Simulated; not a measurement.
## How an unstable LiNbO3 structure lowers its energy

Method: DFT r2SCAN, scalar-relativistic, plane waves, PAW. Settings: cutoff 500 eV, Γ-centred meshes no coarser than 0.19 Å⁻¹ for metals and 0.3 Å⁻¹ for insulators (2π included), Gaussian smearing.

The start was the cubic perovskite type (Pm-3m, No. 221), relaxed within its symmetry. A cell of 5 atoms (1 times the primitive one) was then disturbed at random, relaxed without symmetry and relaxed once more on a fine mesh. For metals, differences of a few meV/atom aren't resolved.

Before:

```cif
data_structure
_symmetry_space_group_name_H-M 'Pm-3m'
_symmetry_Int_Tables_number 221
_cell_length_a 3.4110
_cell_length_b 3.4110
_cell_length_c 3.4110
_cell_angle_alpha 90.000
_cell_angle_beta 90.000
_cell_angle_gamma 90.000
_cell_volume 39.69
loop_
_atom_site_label
_atom_site_type_symbol
_atom_site_symmetry_multiplicity
_atom_site_Wyckoff_symbol
_atom_site_fract_x
_atom_site_fract_y
_atom_site_fract_z
_atom_site_occupancy
Li1 Li 1 b 0.50000 0.50000 0.50000 1
Nb1 Nb 1 a 0.00000 0.00000 0.00000 1
O1 O 3 c 0.00000 0.50000 0.50000 1
```

After:

```cif
data_structure
_symmetry_space_group_name_H-M 'P4mm'
_symmetry_Int_Tables_number 99
_cell_length_a 3.8959
_cell_length_b 3.8959
_cell_length_c 4.1357
_cell_angle_alpha 90.000
_cell_angle_beta 90.000
_cell_angle_gamma 90.000
_cell_volume 62.77
loop_
_atom_site_label
_atom_site_type_symbol
_atom_site_symmetry_multiplicity
_atom_site_Wyckoff_symbol
_atom_site_fract_x
_atom_site_fract_y
_atom_site_fract_z
_atom_site_occupancy
Li1 Li 1 a 0.00000 0.00000 0.43407 1
Nb1 Nb 1 b 0.50000 0.50000 0.70460 1
O1 O 2 c 0.50000 0.00000 0.61340 1
O2 O 1 b 0.50000 0.50000 0.13451 1
```

Problem. Is this a distortion of the same structure or a reconstruction, and what lowers the energy?

Solution. A reconstruction, from Pm-3m (No. 221) to P4mm (No. 99). Each Li has on average 4 Nb contacts in place of 8, longer on average (2.95 → 2.97 Å); each Li has on average 4 O contacts in place of 6, longer on average (1.71 → 2.08 Å); the Nb–Nb bonds of 3.41 Å break; each Nb has on average 5 O contacts in place of 12, shorter on average (2.41 → 1.94 Å); the metal becomes a semiconductor on the mesh (2.44 eV).

Problem. What does it gain?

Solution. 1415 meV/atom, with the volume going from 7.94 to 12.55 Å³/atom. Against the elements the energy goes from -1.30 to -2.71 eV/atom.

This cubic perovskite-type form isn't the usual stable structure of the compound.

Cost: 4 runs of about 19 core-minutes in all, on Intel Xeon Platinum 8488C (Sapphire Rapids) (shared hosts).